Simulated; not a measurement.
Method: DFT PBE, scalar-relativistic, plane waves, PAW. All cells share a 420 eV cutoff and Γ-centred k meshes spaced at most about 0.3 Å⁻¹ (about 0.25 or finer for metals, 2π included). No spin polarisation.

Temperature and zero-point effects are left out.

Two relaxed structures of SbO4:

A.

```cif
data_structure
_symmetry_space_group_name_H-M 'P-3m1'
_symmetry_Int_Tables_number 164
_cell_length_a 3.3709
_cell_length_b 3.3709
_cell_length_c 9.5168
_cell_angle_alpha 90.000
_cell_angle_beta 90.000
_cell_angle_gamma 120.000
_cell_volume 93.65
loop_
_atom_site_label
_atom_site_type_symbol
_atom_site_symmetry_multiplicity
_atom_site_Wyckoff_symbol
_atom_site_fract_x
_atom_site_fract_y
_atom_site_fract_z
_atom_site_occupancy
Sb1 Sb 1 a 0.00000 0.00000 0.00000 1
O1 O 2 c 0.00000 0.00000 0.43578 1
O2 O 2 d 0.66667 0.33333 0.89870 1
```

B.

```cif
data_structure
_symmetry_space_group_name_H-M 'Cmmm'
_symmetry_Int_Tables_number 65
_cell_length_a 5.6911
_cell_length_b 8.4199
_cell_length_c 9.1789
_cell_angle_alpha 90.000
_cell_angle_beta 90.000
_cell_angle_gamma 90.000
_cell_volume 439.84
loop_
_atom_site_label
_atom_site_type_symbol
_atom_site_symmetry_multiplicity
_atom_site_Wyckoff_symbol
_atom_site_fract_x
_atom_site_fract_y
_atom_site_fract_z
_atom_site_occupancy
Sb1 Sb 4 j 0.50000 0.32021 0.50000 1
O1 O 8 m 0.25000 0.25000 0.35971 1
O2 O 8 p 0.39368 0.11677 0.00000 1
```

Task: Which is lower in energy, and by how much?

Result: B is lower, by 93 meV/atom. A has space group P-3m1 (No. 164), 18.7 Å³/atom and no gap on its mesh; B has space group Cmmm (No. 65), 22.0 Å³/atom and no gap. Counting O atoms around Sb (those within 1.25 times the shortest such distance or 1.15 times the sum of covalent radii), A has Sb 6 and B has Sb 4. A holds O–O pairs (shortest 1.22 Å, as in O₂); B holds Sb–Sb nets (shortest 3.03 Å) and O–O pairs (shortest 1.21 Å, as in O₂). In A, Sb is surrounded by 6 O at 2.17 Å; O on its first site has 1 O at 1.22 Å; O on its second site has 3 Sb at 2.17 Å. In B, around Sb lie 4 O at 2.01 Å and 3 Sb at 3.03–3.08 Å; around O on a site of symmetry 2 lie 2 Sb at 2.01 Å; O on a site of symmetry m has 1 O at 1.21 Å. Both come from invented guesses. The lowest form computed isn't among them: it has space group Pnnm (No. 58), 15.9 Å³/atom and lies 66 meV/atom below the best shown.

No dispersion correction is applied, so the spacing and binding between layers, chains or molecules are poorly described (P-3m1, Cmmm), and this can change margins and order among such cells. Spin–orbit coupling, which can matter for Sb, is left out. In P-3m1 an odd number of electrons in the primitive cell allows no gap without spin; a larger cell or a magnetic state could open one. A magnetic state wasn't ruled out in cells without spin, among them P-3m1. Cells relaxed within their symmetry can be saddle points. Some types were kept out of the candidates beforehand, so the set may lack a known form.
